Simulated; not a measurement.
A relaxed cell of Mg2ZnS3 is given with its symmetry left out. The cell was found from a structure generator's guess, not taken from experiment.

Theory: DFT PBE, scalar-relativistic, plane waves, PAW. Cutoff 420 eV, Γ-centred mesh, Gaussian smearing, no spin polarisation.

```
Mg Zn S
1.0
     3.67282    0.00000    0.00000
    -1.83641    3.18076    0.00000
     0.00000    0.00000    8.97719
Mg Zn S
2 1 3
Direct
  0.66667 0.33333 0.33141
  0.33333 0.66667 0.66859
  0.00000 0.00000 0.00000
  0.33333 0.66667 0.16098
  0.00000 0.00000 0.50000
  0.66667 0.33333 0.83902
```

Energies over the elements count from the elements' standard structures at the same level, with no fitted energy shifts.

**Question.** What space group does it have?

**Answer.** P-3m1 (No. 164), with Mg and Zn ordered on rock salt sites. Conventional cell: a = 3.673 Å, c = 8.977 Å. Around Mg lie 6 S at 2.61 Å; Zn is surrounded by 6 S at 2.57 Å; around S on a site of symmetry 3m lie 3 Zn at 2.57 Å and 3 Mg at 2.61 Å; S on a site of symmetry -3m is surrounded by 6 Mg at 2.61 Å.

**Question.** How far does it lie from the elements in energy?

**Answer.** −1.120 eV/atom. A negative formation energy is needed for stability but isn't enough: competing phases decide.

**Question.** Is it a metal?

**Answer.** No, the gap on the 12×12×4 mesh is 1.57 eV.

The last run used a 12×12×4 mesh (in the run's order of axes) for its 6-atom cell and Gaussian smearing of 0.02 eV. Kohn–Sham gaps at this level usually fall short of measured ones. The reference form of S is held partly by dispersion forces, which this level lacks. A structure relaxed within its symmetry needn't be a true minimum.

Wall time of the runs with 6 atoms in the input, where recorded: PBE single point, 4.7 s; PBE cell relaxation (2 runs), 18 to 51 s each. They ran on one thread of Arm Neoverse V1. Launch command: `dft run input.yaml --threads 1 --pin off --max-ram 2560MiB --backend cpu --events-out ev --progress --plain --runs-dir out`. The times give a sense of scale, and aren't a controlled comparison. The hosts were shared with other jobs. The program was a development build.
